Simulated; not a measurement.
**Trial structures of BaNd: starts and ends**

The calculation used an electronic-structure code, DFT PBE, scalar-relativistic, plane waves, PAW, and for the lanthanide a 4f-in-core norm-conserving potential. All cells share a 660 eV cutoff and Γ-centred k meshes spaced at most about 0.3 Å⁻¹ (about 0.25 or finer for metals, 2π included). No spin polarisation in the final relaxations.

Each guess was relaxed in cell and atoms at zero pressure, within the symmetry of its start. All energies are static (0 K, no zero-point motion). Coordination counts all near atoms (those within 1.25 times the shortest distance at each site; a plus sign parts nearer from farther groups).

```tsv
guess	made from	start group	V start (Å³/atom)	end group	V end (Å³/atom)	coordination at the end	gap on mesh (eV)	E over the lowest end (meV/atom)
1	random cell	Fm-3m	35.4	Fm-3m (rock salt)	45.6	Ba 6, Nd 6	0	488
2	DyPd type	Pm-3m	34.2	Pm-3m (caesium chloride)	45.2	Ba 8+6, Nd 8+6	0	32
3	AlBi type	F-43m	43.7	?	?	?	?	?
4	NaTl type	Fd-3m	32.4	Fd-3m (NaTl (B32))	45.0	Ba 8+6, Nd 8+6	0	0
```

Guess 3 as it starts:

```cif
data_structure
_symmetry_space_group_name_H-M 'F-43m'
_symmetry_Int_Tables_number 216
_cell_length_a 7.0420
_cell_length_b 7.0420
_cell_length_c 7.0420
_cell_angle_alpha 90.000
_cell_angle_beta 90.000
_cell_angle_gamma 90.000
_cell_volume 349.21
loop_
_atom_site_label
_atom_site_type_symbol
_atom_site_symmetry_multiplicity
_atom_site_Wyckoff_symbol
_atom_site_fract_x
_atom_site_fract_y
_atom_site_fract_z
_atom_site_occupancy
Ba1 Ba 4 a 0.00000 0.00000 0.00000 1
Nd1 Nd 4 c 0.25000 0.25000 0.25000 1
```

**Question.** Fill in the missing row: what does this guess relax into, and where does it rank?

**Answer.** It ends in the zinc blende type, space group F-43m (No. 216), with a = 6.971 Å, 42.4 Å³/atom and no gap. It lies 1.13 eV/atom over the lowest end, above guess 1 and so the highest of the set. Counting all near atoms, this end has Ba 4, Nd 4 and the lowest (guess 4) has Ba 8+6, Nd 8+6.

```cif
data_structure
_symmetry_space_group_name_H-M 'P 1'
_symmetry_Int_Tables_number 1
_cell_length_a 4.9296
_cell_length_b 4.9296
_cell_length_c 4.9296
_cell_angle_alpha 60.000
_cell_angle_beta 60.000
_cell_angle_gamma 60.000
_cell_volume 84.71
loop_
_atom_site_label
_atom_site_type_symbol
_atom_site_fract_x
_atom_site_fract_y
_atom_site_fract_z
_atom_site_occupancy
Ba1 Ba 0.00000 0.00000 0.00000 1
Nd1 Nd 0.25000 0.25000 0.25000 1
```

The zero of energy is the elements' standard structures at the same level; no fitted shifts are applied.

**Question.** Is the lowest end bound against the elements?

**Answer.** No: its formation energy is +0.26 eV/atom. It can't be a ground state, since the elements alone are lower.

Cells relaxed within their symmetry can be saddle points. A lower structure may well exist outside this small set. Some structure types and database cells were kept out of the candidates from the start, so a known form may be missing.

The lanthanide is trivalent by construction, without f bands, f moments or other valences. The reference runs of the other elements, and any phases without the lanthanide, used 420 eV, which shifts energies against them by under 10 meV/atom. The lanthanide's reference is the lowest of its hcp, dhcp and fcc cells.

Timing: 4 of the runs behind this (PBE cell relaxation; inputs of 2 to 4 atoms) took 31 s to 1.8 min of wall time each, on one thread of Arm Neoverse V1. Launch command: `dft run input.yaml --threads 1 --pin off --max-ram 2560MiB --backend cpu --events-out ev --progress --plain --runs-dir out`. The hosts were shared, and the program was a development build.
